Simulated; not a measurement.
## YN: energy less free atoms and pressure against volume per atom

Periodic Kohn-Sham DFT of a crystal at fixed atoms; pressure and stress are positive in compression; the energy is the free energy less that of spherical unpolarised free atoms; site moments are those in the method's own spheres, positive along +z. The results are calculated, by an electronic-structure code.

Cell of the first row (space group F-43m, No. 216):
```
CELL_PARAMETERS angstrom
0.00000 2.58590 2.58590
2.58590 0.00000 2.58590
2.58590 2.58590 0.00000
ATOMIC_POSITIONS crystal
Y 0.00000 0.00000 0.00000
N 0.25000 0.25000 0.25000
```

Settings of every row: method all-electron LAPW; functional PBE; relativity scalar; k mesh 12x12x12; filling fermi-dirac; smearing width 0.08 eV; basis error target 1 meV/atom; nucleus gaussian.

Atom start moment: 0 on all atoms.

Limits: the cell comes from a prototype or a list of computed structures and needn't be the stable phase.

```csv
row,volume per atom (Å³),energy less free atoms (eV/atom),pressure (GPa)
1,17.292,-7.9184,7.763
2,17.834,-7.9376,3.644
3,18.386,?,?
4,18.937,-7.9383,-3.118
5,19.489,-7.9227,-5.828
```

Question: what energy less free atoms and pressure should row 3 give?

Worked fit of energy less free atoms. Take u = (V_r/V)^(2/3) − 1 with V_r = 18.386 Å³ an atom, which is twice the finite (Eulerian) strain; such expansions in the strain, on which the Birch-Murnaghan equation of state is built, carry the rest volume and the bulk modulus. The shown rows have u = 0.04174, 0.02053, -0.01949, -0.0381. Least squares give energy less free atoms = −7.94378 + 0.0012 × u + 14.542 × u² eV/atom; a straight line predicts inner rows, each left out in turn, worse (root mean square 0.013 against 5.8e-05 eV/atom). All shown rows lie on it to the printed digit. Its lowest point lies at u = -0.0000, or V = 18.39 Å³ an atom, and the curvature there gives the bulk modulus at fixed shape and fractions, B = (4/9)(1 + u)² E″(u)/V = 113 GPa. The withheld row has u = 0, so the fit gives −7.94378 + 0.0012 × (0) + 14.542 × (0)² = -7.9438 eV/atom.

The calculation gave -7.9437 eV/atom. The fit lies 0.0001 eV/atom (0.4 % of the column's range) below it, one unit of the last digit.

Worked fit of pressure. Take u = (V_r/V)^(2/3) − 1 with V_r = 18.386 Å³ an atom, which is twice the finite (Eulerian) strain; such expansions in the strain, on which the Birch-Murnaghan equation of state is built, carry the rest volume and the bulk modulus. The shown rows have u = 0.04174, 0.02053, -0.01949, -0.0381. Least squares give pressure = 0.0125 + 168.709 × u + 405.83 × u² GPa; a straight line predicts inner rows, each left out in turn, worse (root mean square 0.37 against 0.0083 GPa). The rows lie off it by 0.002, -0.003, 0.003, -0.002. The pressure vanishes at u = -0.0001, or V = 18.39 Å³ an atom, and there the bulk modulus at fixed shape and fractions is B = −V dP/dV = (2/3)(1 + u) dP/du = 112 GPa. The withheld row has u = 0, so the fit gives 0.0125 + 168.709 × (0) + 405.83 × (0)² = 0.013 GPa.

The calculation gave 0.017 GPa. The fit lies 0.004 GPa (24 % of the value, 0.029 % of the column's range) below it; its largest miss of a shown row is 0.003 GPa.

Run times: 4 timed runs behind this (inputs of 2 atoms) took 26 to 30 s of wall time each, on one thread (processor not recorded). The program was a development build.
